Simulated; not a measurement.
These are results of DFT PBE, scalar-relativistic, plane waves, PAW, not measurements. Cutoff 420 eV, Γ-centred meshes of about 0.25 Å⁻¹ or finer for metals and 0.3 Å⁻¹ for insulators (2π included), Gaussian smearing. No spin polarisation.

Relaxed structures of MgNb2O5, with energies over the first row. Coordination counts O atoms around Mg and Nb (those within 1.25 times the shortest such distance or 1.15 times the sum of covalent radii, 1.27 where that leaves under three; a plus sign parts nearer from farther groups).

```json
{"#": "1", "form": "Cmcm", "sites": "Mg 4c; Nb 8f; O 8f, 8f, 4c", "V (Å³/atom)": "12.5", "coordination": "Mg 6, Nb 6", "ΔE (meV/atom)": "0"}
{"#": "2", "form": "Pmmn", "sites": "Mg 2b; Nb 4e; O 4e, 2a, 4e", "V (Å³/atom)": "13.4", "coordination": "Mg 4+4, Nb 1+4", "ΔE (meV/atom)": "159"}
```

A further structure, relaxed alike:

```cif
data_structure
_symmetry_space_group_name_H-M 'C2/m'
_symmetry_Int_Tables_number 12
_cell_length_a 7.6525
_cell_length_b 3.0832
_cell_length_c 7.4051
_cell_angle_alpha 90.000
_cell_angle_beta 101.337
_cell_angle_gamma 90.000
_cell_volume 171.31
loop_
_atom_site_label
_atom_site_type_symbol
_atom_site_symmetry_multiplicity
_atom_site_Wyckoff_symbol
_atom_site_fract_x
_atom_site_fract_y
_atom_site_fract_z
_atom_site_occupancy
Mg1 Mg 2 d 0.00000 0.50000 0.50000 1
Nb1 Nb 4 i 0.62372 0.00000 0.14569 1
O1 O 4 i 0.82706 0.50000 0.14631 1
O2 O 4 i 0.89549 0.00000 0.64197 1
O3 O 2 a 0.00000 0.00000 0.00000 1
```

Q: Where does it fall in the ranking, and at what energy?

A: It is the highest, 264 meV/atom above row 1, with space group C2/m (No. 12) and 10.7 Å³/atom. Counting O atoms around Mg and Nb, this cell has Mg 4, Nb 2+6 and row 1 has Mg 6, Nb 6. Mg has 4 O at 2.11 Å, 2 O at 2.69 Å and 2 Nb at 2.96 Å; around Nb lie 2 O at 2.01 Å, 6 O at 2.19–2.27 Å, 1 Nb at 2.58 Å and 1 Mg at 2.96 Å; O on a site of symmetry m has 4 Nb at 2.19–2.27 Å, 4 O at 2.42–2.53 Å, 1 Mg at 2.69 Å and 4 O at 2.73–2.83 Å; O on a second site of symmetry m has 2 Mg at 2.11 Å, 2 Nb at 2.23 Å, 2 O at 2.53–2.61 Å and 3 O at 2.83–2.88 Å; 1 more site not described.

Cells relaxed within their symmetry can be saddle points.

Run times: 3 of the runs behind this (PBE cell relaxation; inputs of 8 to 16 atoms) took 3 to 21 min of wall time each, on one thread of Intel Xeon Platinum 8259CL (Skylake/Cascade Lake). Launch command: `dft run input.yaml --threads 1 --pin off --max-ram 2560MiB --backend cpu --events-out ev --progress --plain --runs-dir out`. The hosts were shared, so the times are rough. The program was a development build.
